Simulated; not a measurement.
## SiSn₂: from a trial structure to a relaxed crystal

The calculation used an electronic-structure code, DFT PBE, scalar-relativistic, plane waves, PAW. Cutoff 420 eV, Γ-centred k mesh, Gaussian smearing, no spin polarisation in the final step.

The start puts SiSn₂ on the AlB2 structure type (P6/mmm, No. 191), with Si in place of Al, Sn in place of B, at a guessed volume.

```yaml
crystal:
  lattice:
    - [4.05168, 0.00000, 0.00000]
    - [-2.02584, 3.50886, 0.00000]
    - [0.00000, 0.00000, 4.37474]
  atoms:
    - { symbol: Si, position: [0.00000, 0.00000, 0.00000] }
    - { symbol: Sn, position: [0.33333, 0.66667, 0.50000] }
    - { symbol: Sn, position: [0.66667, 0.33333, 0.50000] }
```

Cell and atoms relax at zero pressure; the relaxation can't lower the symmetry of the start. After a coarse first stage the cell is made exact in the group found at 0.06 Å.

The zero of energy is the elements' standard structures at the same level; no fitted shifts are applied.

(1) Which crystal results?

(2) What are its volume, energy, density and gap?

## Answers

(1) It keeps P6/mmm (No. 191), but not the shape of the type it started on. Conventional cell: a = 5.280 Å, c = 3.018 Å. Around Si lie 2 Si at 3.02 Å and 12 Sn at 3.40 Å; Sn has 5 Sn at 3.02–3.05 Å and 6 Si at 3.40 Å.

Space group P6/mmm (No. 191). a = 5.280 Å, b = 5.280 Å, c = 3.018 Å, α = 90.00°, β = 90.00°, γ = 120.00°
| atom | site | symmetry | x | y | z |
| --- | --- | --- | --- | --- | --- |
| Si | 1a | 6/mmm | 0.0000 | 0.0000 | 0.0000 |
| Sn | 2d | -6m2 | 0.3333 | 0.6667 | 0.5000 |

(2) The volume per atom is 24.29 Å³. The density is 6.05 g/cm³ and the energy over the elements is 0.46 eV/atom. The gap on the 12×12×16 mesh is 0 eV (a metal).

The final run used a 12×12×16 mesh on its 3-atom cell and 0.10 eV smearing. The k mesh leaves about 4 meV/atom of noise in metals. A later test with randomly moved atoms lowered the energy by 158 meV/atom on a coarse mesh, so it isn't stable against such moves and is likely a saddle point held by symmetry.

Cost: 7 runs of about 20 core-minutes in all, on Intel Xeon 6975P-C (Granite Rapids) (shared hosts).